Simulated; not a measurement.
# SrTe (NiAs type): other levels of theory at one geometry

An exercise on one series of results from a longer session: the logs are not shown, and one member is left open.

Program: an electronic-structure code. Level of theory: DFT at several levels, plane waves, PAW. These are calculated values, not measurements.

**The structure to begin with**

The structure is hexagonal, space group P6_3/mmc (No. 194). The conventional cell has a = 4.674 Å, b = 4.674 Å, c = 8.125 Å, α = 90.00°, β = 90.00°, γ = 120.00°. Sr (site symmetry -3m) has 6 Te at 3.38 Å in its first shell of neighbours. Te (site symmetry -6m2) has 6 Sr at 3.38 Å in its first shell of neighbours.

Structure file:

```cif
data_structure
_symmetry_space_group_name_H-M 'P6_3/mmc'
_symmetry_Int_Tables_number 194
_cell_length_a 4.6735
_cell_length_b 4.6735
_cell_length_c 8.1248
_cell_angle_alpha 90.000
_cell_angle_beta 90.000
_cell_angle_gamma 120.000
_cell_volume 153.68
loop_
_atom_site_label
_atom_site_type_symbol
_atom_site_symmetry_multiplicity
_atom_site_Wyckoff_symbol
_atom_site_fract_x
_atom_site_fract_y
_atom_site_fract_z
_atom_site_occupancy
Sr1 Sr 2 a 0.00000 0.00000 0.00000 1
Te1 Te 2 c 0.33333 0.66667 0.25000 1
```

An earlier run at PBE left this cell at 38.421 Å³/atom and 0.00 GPa (8×8×6 mesh), gap on the mesh 1.89 eV.

Levels to run: PBE+SOC; r²SCAN; PBEsol; LDA; HSE06. Hardware: 2 threads of Arm Neoverse V2, shared host.

Set-up of the first run:

The input, input.yaml:

```yaml
crystal:
  lattice:
    - [4.673515322, 0.0, 0.0]
    - [-2.336757661, 4.0473829938, 0.0]
    - [0.0, 0.0, 8.1247581786]
  atoms:
    - { symbol: Sr, position: [0.0, 0.0, 0.0] }
    - { symbol: Sr, position: [0.0, 0.0, 0.5] }
    - { symbol: Te, position: [0.3333333333, 0.6666666667, 0.25] }
    - { symbol: Te, position: [0.6666666667, 0.3333333333, 0.75] }
basis:
  ecutwfc: 420
  ecutrho_ratio: 4
kpoints:
  mp_grid: { grid: [8, 8, 6] }
hamiltonian:
  xc: pbe
scf:
  occupations: { method: gaussian, width: 0.05 }
output:
  forces: true
  stress: true
  eigenvalues: true
  populations: true
  dos: { projected: true, de: 0.02 }
  write_density: true
  write_potential: true
  elf: true
  volumetric_format: npy
magnetization:
  noncollinear: true
  spin_orbit: true
```

Run with:

```console
$ dft run input.yaml --threads 2 --pin off --max-ram 2662MiB --backend cpu --events-out ev --progress --plain --runs-dir out
```

Among the steps run: PBE+SOC; r²SCAN; PBEsol; LDA; HSE06.

One table of the session follows, with a row left open; its other results are not shown here.

```
  level  gap on the mesh (eV)  pressure (GPa)
    PBE                  1.89             0.0
    LDA                  1.77            -2.8
 PBEsol                  1.81            -1.6
PBE+SOC                     ?               ?
 r²SCAN                  2.32            -0.2
  HSE06                  2.65            -0.3
```

Q: Estimate the row for PBE+SOC from the others.

As computed: gap on the mesh (eV): 1.61; pressure (GPa): 0.0. In the column «gap on the mesh (eV)» it is the lowest.

The pressure runs from -2.8 GPa (LDA) to 0.0 GPa (PBE+SOC); a negative pressure means that level wants a smaller cell, a positive one a larger cell. The gap is widest with HSE06 (2.65 eV) and narrowest with PBE+SOC (1.61 eV). Total energies of different levels have different zeros and can't be compared.

Limits of these values: Warnings in the runs' records: stress exchange threshold loose, stress scf threshold loose.

Wall time of the runs with 4 atoms in the input: LDA single point, 5.3 s; PBEsol single point, 5.5 s; r2SCAN single point, 12 s; HSE06 single point, 24 s; PBE single point, 35 s; PBE single point with spin-orbit coupling, 53 s. They ran on 2 threads of Arm Neoverse V2. The times give a sense of scale, and aren't a controlled comparison. The machines were shared with other jobs. The program was a development build.
